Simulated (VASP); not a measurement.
# TePb (Fm-3m) in VASP: a series of runs

Runs on TePb. Level: LDA. Tasks: single point, relaxation of cell and atoms.

All numbers are computed with VASP 6.6.1; they aren't measurements. Logs are shortened: lines on timing, memory, paths and dates and some standing lists are left out, and cuts for length are marked.

**What was measured.**

From a printed reference work, monograph, for a bulk crystal of TePb at 4.2 K: band gap 0.19 eV (direct).

The results are compared with them further down.

**1. The cell of the first run**

Symmetry: Fm-3m, No. 225, cubic system. Conventional cell: a = 6.454 Å, b = 6.454 Å, c = 6.454 Å, α = 90.00°, β = 90.00°, γ = 90.00°. Te (site symmetry m-3m) has 6 Pb at 3.23 Å within 4.2 Å. Pb (site symmetry m-3m) has 6 Te at 3.23 Å within 4.2 Å.

**2. Single point, LDA**

INCAR

```
SYSTEM = TePb
PREC = Accurate
ENCUT = 500
EDIFF = 1E-6
ISMEAR = 0
SIGMA = 0.1
LREAL = .False.
LASPH = .True.
NELM = 120
ALGO = Normal
ISIF = 2
LWAVE = .False.
LCHARG = .False.
GGA = CA
NBANDS = 17
GGA_COMPAT = .False.
```

KPOINTS

```
Automatic mesh
0
Gamma
  6 6 6
  0 0 0
```

POSCAR

```
TePb
1.0
    0.0000000000      3.2270500000      3.2270500000
    3.2270500000      0.0000000000      3.2270500000
    3.2270500000      3.2270500000      0.0000000000
Te Pb
1 1
Direct
    0.5000000000      0.5000000000      0.5000000000
    0.0000000000      0.0000000000      0.0000000000
```

Potentials or basis: VASP PAW LDA potentials, release 64 (Te, Pb_d).

On the command line:

```console
$ cat potpaw_LDA.64/Te/POTCAR potpaw_LDA.64/Pb_d/POTCAR > POTCAR
$ mpirun -np 1 vasp_std > vasp.out
```

OUTCAR:

```text
SYSTEM = TePb
   PREC = Accurate
   ENCUT = 500
   EDIFF = 1E-6
   ISMEAR = 0
   LREAL = .False.
   LASPH = .True.
   NELM = 120
   ISIF = 2
   GGA = CA

 ion  position               nearest neighbor table
   1  0.500  0.500  0.500-   2 3.23   2 3.23   2 3.23   2 3.23   2 3.23   2 3.23
   2  0.000  0.000  0.000-   1 3.23   1 3.23   1 3.23   1 3.23   1 3.23   1 3.23

  LATTYP: Found a face centered cubic cell.
 ALAT       =     6.4541000000

  Lattice vectors:

 A1 = (   0.0000000000,   3.2270500000,   3.2270500000)
 A2 = (   3.2270500000,   0.0000000000,   3.2270500000)
 A3 = (   3.2270500000,   3.2270500000,   0.0000000000)

Analysis of symmetry for initial positions (statically):
=====================================================================
 Subroutine PRICEL returns:
 Original cell was already a primitive cell.

 Routine SETGRP: Setting up the symmetry group for a
 face centered cubic supercell.

 Subroutine GETGRP returns: Found 48 space group operations
 (whereof 48 operations were pure point group operations)
 out of a pool of 48 trial point group operations.

The static configuration has the point symmetry O_h .

Analysis of symmetry for dynamics (positions and initial velocities):
=====================================================================
 Subroutine PRICEL returns:
 Original cell was already a primitive cell.

 Routine SETGRP: Setting up the symmetry group for a
 face centered cubic supercell.

 Subroutine GETGRP returns: Found 48 space group operations
 (whereof 48 operations were pure point group operations)
 out of a pool of 48 trial point group operations.

The dynamic configuration has the point symmetry O_h .

 Subroutine INISYM returns: Found 48 space group operations
 (whereof 48 operations are pure point group operations),
 and found     1 'primitive' translations

----------------------------------------------------------------------------------------

                                     Primitive cell

  volume of cell :      67.2120

  direct lattice vectors                    reciprocal lattice vectors
     0.000000000  3.227050000  3.227050000    -0.154940271  0.154940271  0.154940271
     3.227050000  0.000000000  3.227050000     0.154940271 -0.154940271  0.154940271
     3.227050000  3.227050000  0.000000000     0.154940271  0.154940271 -0.154940271

  length of vectors
     4.563737876  4.563737876  4.563737876     0.268364421  0.268364421  0.268364421

  position of ions in fractional coordinates (direct lattice)
[... 70 lines left out ...]
   EDIFF  = 0.1E-05   stopping-criterion for ELM
   LREAL  =      F    real-space projection
   EDIFFG = 0.1E-04   stopping-criterion for IOM
   NSW    =      0    number of steps for IOM
   IBRION =     -1    ionic relax: 0-MD 1-quasi-New 2-CG
   NFREE  =      0    steps in history (QN), initial steepest desc. (CG)
   ISIF   =      2    stress and relaxation
   ISYM   =      2    0-nonsym 1-usesym 2-fastsym
   POTIM  = 0.5000    time-step for ionic-motion
   TEBEG  =    0.0;   TEEND  =   0.0 temperature during run
   PSTRESS=    0.0 pullay stress
   NELECT =      20.0000    total number of electrons
   NUPDOWN=      -1.0000    fix difference up-down
   EMIN   =  10.00;   EMAX   =-10.00  energy-range for DOS
   EFERMI =   0.00;   METHOD = LEGACY
   ISMEAR =     0;   SIGMA  =   0.10  broadening in eV -4-tet -1-fermi 0-gaus
   EFERMI_NEDOS =   21; number of points for ismear=-14 and -15
   IALGO  =     38    algorithm
   IMIX   =      4    mixing-type and parameters
     AMIX     =   0.40;   BMIX     =  1.00
     AMIX_MAG =   1.60;   BMIX_MAG =  1.00
  volume/ion in A,a.u.               =      33.61       226.78
  Fermi-wavevector in a.u.,A,eV,Ry     =   1.092955  2.065386 16.252862  1.194552
  Thomas-Fermi vector in A             =   2.229231
   LORBIT       =      0    0 simple, 1 ext, 2 COOP (PROOUT), +10 PAW based schemes
   GGA     = CA    functional components
   LHFCALC =     F    Hartree Fock is set to
   AEXX    =    0.0000 exact exchange contribution
   IVDW    =     0    specifies the selected vdW correction
   LEPSILON=     F    determine dielectric tensor
   LRPA    =     F    only Hartree local field effects (RPA)
 non-spin polarized calculation
 Gauss-broadening in eV      SIGMA  =   0.10
  energy-cutoff  :      500.00
  volume of cell :       67.21
 maximum number of plane-waves:      1724
 NGX is ok and might be reduce to    36

 number of electron      20.0000002 magnetization

 Free energy of the ion-electron system (eV)
  ---------------------------------------------------
  ext. energy  EPLUGINS =         0.00000000
  ---------------------------------------------------
  free energy    TOTEN  =        -8.76609086 eV

  energy without entropy =       -8.76609076  energy(sigma->0) =       -8.76609081

 E-fermi :   5.7745     XC(G=0):  -9.5910

 val. band max:        5.4602686604   @ k =   0.5000   0.0000   0.0000
 cond. band min:       6.0886999769   @ k =   0.5000   0.0000   0.0000
 fundamental gap:      0.6284313165
 Fermi energy:         5.7744848475

 k-point     1 :       0.0000    0.0000    0.0000
  band No.  band energies     occupation
      1     -11.2143      2.00000
      2     -11.2143      2.00000
      3     -11.2002      2.00000
      4     -11.2002      2.00000
      5     -11.2002      2.00000
      6      -6.6231      2.00000
[... 297 lines left out ...]
      4     -11.1830      2.00000
      5     -11.1732      2.00000
      6      -4.8127      2.00000
[... 9 lines left out ...]
     16      16.1643      0.00000
     17      16.9812      0.00000

------------------------ aborting loop because EDIFF is reached ----------------------------------------

  FORCE on cell =-STRESS in cart. coord.  units (eV):
  Direction    XX          YY          ZZ          XY          YZ          ZX
  --------------------------------------------------------------------------------------
  -------------------------------------------------------------------------------------
  Total       -0.6239030     -0.6239030     -0.6239030      0.0000000      0.0000000     -0.0000000
  in kB      -14.8723846    -14.8723846    -14.8723846      0.0000000      0.0000000     -0.0000000
  external PRESSURE =     -14.8723846 kB  Pullay stress =       0.0000000 kB

 VOLUME and BASIS-vectors are now :
 -----------------------------------------------------------------------------
  energy-cutoff  :      500.00
  volume of cell :       67.21
      direct lattice vectors                 reciprocal lattice vectors
     0.000000000  3.227050000  3.227050000    -0.154940271  0.154940271  0.154940271
     3.227050000  0.000000000  3.227050000     0.154940271 -0.154940271  0.154940271
     3.227050000  3.227050000  0.000000000     0.154940271  0.154940271 -0.154940271

 POSITION                                       TOTAL-FORCE (eV/Angst)
 -----------------------------------------------------------------------------------
      3.22705      3.22705      3.22705         0.000000      0.000000      0.000000
      0.00000      0.00000      0.00000         0.000000     -0.000000      0.000000
 -----------------------------------------------------------------------------------
    total drift:                               -0.000000      0.000000      0.000000

  FREE ENERGIE OF THE ION-ELECTRON SYSTEM (eV)
  ---------------------------------------------------
  free  energy   TOTEN  =        -8.7660908648 eV

  energy  without entropy=       -8.7660907571  energy(sigma->0) =       -8.76609081
```

OSZICAR:

```text
N       E                     dE             d eps       ncg     rms          rms(c)
DAV:   1     0.147429562799E+03    0.14743E+03   -0.87541E+03   544   0.111E+03
DAV:   2     0.106185508642E+01   -0.14637E+03   -0.14215E+03   578   0.288E+02
DAV:   3    -0.862910461356E+01   -0.96910E+01   -0.96513E+01   713   0.806E+01
DAV:   4    -0.888242389968E+01   -0.25332E+00   -0.25320E+00   711   0.148E+01
DAV:   5    -0.889394289941E+01   -0.11519E-01   -0.11519E-01   769   0.278E+00    0.340E+00
DAV:   6    -0.877452893528E+01    0.11941E+00   -0.25553E-01   789   0.366E+00    0.212E+00
DAV:   7    -0.876678361392E+01    0.77453E-02   -0.66505E-02   684   0.128E+00    0.905E-01
DAV:   8    -0.876620255655E+01    0.58106E-03   -0.76185E-03   710   0.844E-01    0.110E-01
DAV:   9    -0.876610211997E+01    0.10044E-03   -0.11787E-03   817   0.320E-01    0.395E-02
DAV:  10    -0.876609133399E+01    0.10786E-04   -0.79909E-05   726   0.707E-02    0.238E-02
DAV:  11    -0.876609070595E+01    0.62804E-06   -0.19638E-05   735   0.288E-02    0.903E-03
DAV:  12    -0.876609086477E+01   -0.15882E-06   -0.14761E-06   489   0.117E-02
   1 F= -.87660909E+01 E0= -.87660908E+01  d E =-.107698E-06
```

It took 19 s on 1 thread of Intel Xeon 8481C, shared host; peak memory 0.17 GiB.

What came out:

- Free energy: -8.7661 eV
- Pressure: -1.5 GPa
- Band gap on the k mesh: 0.63 eV

Caveat: spin-orbit coupling is left out, which moves the levels of the heavy elements. A k mesh can miss the band edges.

**3. Single point, LDA**

This run uses another cell than the first one, of 32.48 Å³/atom.

INCAR

```
SYSTEM = TePb
PREC = Accurate ; ENCUT = 500
EDIFF = 1E-6 ; ISMEAR = 0
SIGMA = 0.02 ; LREAL = .FALSE.
LASPH = .TRUE. ; NELM = 120
ALGO = Normal ; ISIF = 2
LWAVE = .FALSE. ; LCHARG = .FALSE.
GGA = CA ; NBANDS = 17
GGA_COMPAT = .FALSE.
```

KPOINTS

```
regular mesh
0
G
  8 8 8
  0 0 0
```

POSCAR

```
TePb
1.0
    0.0000000000      3.1904664676      3.1904664676
    3.1904664676      0.0000000000      3.1904664676
    3.1904664676      3.1904664676      0.0000000000
Te Pb
1 1
Direct
    0.5000000000      0.5000000000      0.5000000000
    0.0000000000      0.0000000000      0.0000000000
```

Potentials or basis: VASP PAW LDA potentials, release 64 (Te, Pb_d).

On the command line:

```console
$ cat potpaw_LDA.64/Te/POTCAR potpaw_LDA.64/Pb_d/POTCAR > POTCAR
$ mpirun -np 1 vasp_std > vasp.out
```

Run time: 28 s. Hardware: 1 thread of Intel Xeon (Emerald Rapids), shared host; peak memory 0.18 GiB.

It converged, with:

```
Free energy            : -8.7747 eV
Pressure               : 0.1 GPa
Band gap on the k mesh : 0.55 eV
```

Levels at points of the mesh, in eV from the valence-band top:
```
           k point  band 7  band 8  band 9  band 10  band 11  band 12  band 13  band 14
(0.00, 0.00, 0.00)   -5.58   -1.50   -1.50    -1.50     4.02     4.02     4.02     5.69
(0.50, 0.00, 0.00)   -8.85   -1.00   -1.00     0.00     0.55     1.10     1.10     8.33
(0.50, 0.50, 0.00)   -7.42   -4.83   -3.04    -3.04     3.08     5.52     5.52     6.82
```

Caveat: spin-orbit coupling is left out, which moves the levels of the heavy elements.

**4. Relaxation of cell and atoms, LDA**

INCAR

```
PREC     = Accurate       # precision mode
ENCUT    = 500            # plane-wave cutoff, eV
EDIFF    = 1E-7           # SCF threshold, eV
ISMEAR   = 0              # smearing method
SIGMA    = 0.02           # smearing width, eV
LREAL    = False          # projectors in reciprocal space
LASPH    = True           # aspherical terms in the spheres
NELM     = 120            # most SCF steps
ALGO     = Normal         # electronic algorithm
ISIF     = 3              # what is computed and relaxed
LWAVE    = False          # write WAVECAR
LCHARG   = False          # write CHGCAR
IBRION   = 2              # ionic algorithm
NSW      = 100            # ionic steps
EDIFFG   = -0.002         # ionic threshold
GGA_COMPAT= False        
NELMIN   = 4
```

KPOINTS

```
Automatic mesh
0
Gamma
  8 8 8
```

POSCAR

```
TePb
1.0
    0.0000000000      3.2270500000      3.2270500000
    3.2270500000      0.0000000000      3.2270500000
    3.2270500000      3.2270500000      0.0000000000
Te Pb
1 1
Direct
    0.5000000000      0.5000000000      0.5000000000
    0.0000000000      0.0000000000      0.0000000000
```

Potentials or basis: VASP PAW LDA potentials, release 64 (Te, Pb_d).

On the command line:

```console
$ cat potpaw_LDA.64/Te/POTCAR potpaw_LDA.64/Pb_d/POTCAR > POTCAR
$ mpirun -np 1 vasp_std > vasp.out
```

OUTCAR:

```text
PREC = Accurate
   ENCUT = 500
   EDIFF = 1E-7
   ISMEAR = 0
   LREAL = False
   LASPH = True
   NELM = 120
   ISIF = 3
   IBRION = 2
   NSW = 100
   EDIFFG = -0.002
   NELMIN = 4

 ion  position               nearest neighbor table
   1  0.500  0.500  0.500-   2 3.23   2 3.23   2 3.23   2 3.23   2 3.23   2 3.23
   2  0.000  0.000  0.000-   1 3.23   1 3.23   1 3.23   1 3.23   1 3.23   1 3.23

  LATTYP: Found a face centered cubic cell.
 ALAT       =     6.4541000000

  Lattice vectors:

 A1 = (   0.0000000000,   3.2270500000,   3.2270500000)
 A2 = (   3.2270500000,   0.0000000000,   3.2270500000)
 A3 = (   3.2270500000,   3.2270500000,   0.0000000000)

Analysis of symmetry for initial positions (statically):
[... 268 lines left out ...]
      3     -10.8226      2.00000
      4     -10.8226      2.00000
      5     -10.8226      2.00000
      6      -6.4662      2.00000
      7       0.3162      2.00000
      8       4.4114      2.00000
      9       4.4114      2.00000
     10       4.4114      2.00000
     11       9.9248      0.00000
     12       9.9248      0.00000
     13       9.9248      0.00000
     14      11.5946      0.00000
[... 377 lines left out ...]
      1     -10.8754      2.00000
      2     -10.8490      2.00000
      3     -10.8158      2.00000
      4     -10.8089      2.00000
      5     -10.7991      2.00000
      6      -4.7183      2.00000
      7      -2.6550      2.00000
      8       2.9045      2.00000
      9       3.1304      2.00000
     10       5.3844      2.00000
     11       7.0838      0.00000
     12       9.4324      0.00000
     13       9.9345      0.00000
     14      12.6277      0.00000

 [... further k-points ...]

------------------------ aborting loop because EDIFF is reached ----------------------------------------

  FORCE on cell =-STRESS in cart. coord.  units (eV):
  Direction    XX          YY          ZZ          XY          YZ          ZX
  --------------------------------------------------------------------------------------
  -------------------------------------------------------------------------------------
  Total       -0.0027295     -0.0027295     -0.0027295      0.0000000      0.0000000      0.0000000
  in kB       -0.0672248     -0.0672248     -0.0672248      0.0000000      0.0000000      0.0000000
  external PRESSURE =      -0.0672248 kB  Pullay stress =       0.0000000 kB
[... 17 lines left out ...]
  FREE ENERGIE OF THE ION-ELECTRON SYSTEM (eV)
  ---------------------------------------------------
  free  energy   TOTEN  =        -8.7753006022 eV

  energy  without entropy=       -8.7753006022  energy(sigma->0) =       -8.77530060

 reached required accuracy - stopping structural energy minimisation
```

OSZICAR:

```text
N       E                     dE             d eps       ncg     rms          rms(c)
DAV:   1     0.146870793747E+03    0.14687E+03   -0.90838E+03   812   0.134E+03
DAV:   2     0.218435925240E+01   -0.14469E+03   -0.14135E+03   854   0.330E+02
DAV:   3    -0.856114201011E+01   -0.10746E+02   -0.10517E+02  1046   0.970E+01
DAV:   4    -0.888190664390E+01   -0.32076E+00   -0.32064E+00   958   0.191E+01
[... 22 lines left out ...]
DAV:   3    -0.877529297614E+01    0.44779E-02   -0.19387E-02  1004   0.239E+00    0.676E-02
DAV:   4    -0.877530292033E+01   -0.99442E-05   -0.32254E-04   818   0.195E-01    0.538E-02
DAV:   5    -0.877530228424E+01    0.63609E-06   -0.79123E-05  1054   0.962E-02    0.157E-02
DAV:   6    -0.877530065486E+01    0.16294E-05   -0.75057E-06  1040   0.499E-02    0.381E-03
DAV:   7    -0.877530060225E+01    0.52617E-07   -0.37725E-07   818   0.595E-03
   3 F= -.87753006E+01 E0= -.87753006E+01  d E =-.103026E-01
```

CONTCAR:

```text
TePb
   1.00000000000000
     0.0000000000000000    3.1921301631875387    3.1921301631875387
     3.1921301631875387    0.0000000000000000    3.1921301631875387
     3.1921301631875387    3.1921301631875387    0.0000000000000000
  Te              Pb
     1     1
Direct
     0.5000000000000000    0.5000000000000000    0.5000000000000000
     0.0000000000000000    0.0000000000000000    0.0000000000000000

  0.00000000E+00  0.00000000E+00  0.00000000E+00
  0.00000000E+00  0.00000000E+00  0.00000000E+00
```

It took 71 s on 1 thread of Intel Xeon 8481C, shared host; peak memory 0.19 GiB.

Results:

- Free energy: -8.7753 eV
- Relaxed volume: 32.53 Å³/atom
- Relaxed cell: a = 4.514 Å, b = 4.514 Å, c = 4.514 Å, α = 60.00°, β = 60.00°, γ = 60.00°
- Space group after relaxing (to 0.1 Å): Fm-3m (No. 225)
- Energy gained by relaxing: 5.2 meV/atom
- Ionic steps: 3
- Pressure after relaxing: 0.0 GPa
- Band gap on the k mesh: 0.56 eV

Step by step:
```
step  energy change (eV)  largest force (eV/Å)  pressure (GPa)  volume (Å³)
   1              0.0000                0.0000           -1.49        67.21
   2             -0.0086                0.0000            0.65        64.22
   3             -0.0103                0.0000           -0.01        65.05
```

Final structure:
```
Te Pb
1.0
     0.00000    3.19213    3.19213
     3.19213    0.00000    3.19213
     3.19213    3.19213    0.00000
Te Pb
1 1
Cartesian
  3.1921 3.1921 3.1921
  0.0000 0.0000 0.0000
```

Levels at points of the mesh, in eV from the valence-band top:
```
           k point  band 7  band 8  band 9  band 10  band 11  band 12  band 13  band 14
(0.00, 0.00, 0.00)   -5.59   -1.49   -1.49    -1.49     4.02     4.02     4.02     5.69
(0.50, 0.00, 0.00)   -8.84   -0.99   -0.99     0.00     0.56     1.11     1.11     8.33
(0.50, 0.50, 0.00)   -7.42   -4.82   -3.03    -3.03     3.09     5.51     5.51     6.81
```

Caveat: spin-orbit coupling is left out, which moves the levels of the heavy elements. LDA usually gives volumes a few per cent too small.

**5. The runs side by side**

| task | cell | k mesh | smearing | gap on the mesh (eV) | pressure (GPa) |
| --- | --- | --- | --- | --- | --- |
| single point | a = 4.564 Å, angles 60.0°, 2 atoms | 6 × 6 × 6 | gaussian 0.1 eV | 0.63 | -1.5 |
| single point | a = 4.512 Å, angles 60.0°, 2 atoms | 8 × 8 × 8 | gaussian 0.02 eV | 0.55 | 0.1 |
| relaxation of cell and atoms | relaxed from a = 4.564 Å, angles 60.0°, 2 atoms | 8 × 8 × 8 | gaussian 0.02 eV | 0.56 | 0.0 |

Alike in all rows: level LDA; potentials or basis VASP PAW LDA potentials, release 64 (Te, Pb_d); no spin polarisation; cutoff (eV) 500.

Caveats: spin-orbit coupling is left out, which moves the levels of the heavy elements.

Absolute energies hang on the potentials; compare differences alone.

**6. Against experiment**

Step 3. A measured gap of TePb is 0.19 eV (direct; 4.2 K; a printed reference work, monograph); the calculated 0.55 eV misses it by +0.36 eV. Spin-orbit coupling on Pb, Te is left out. The value is that of LDA on a finite k mesh, which can miss the band edges, without temperature or zero-point motion.
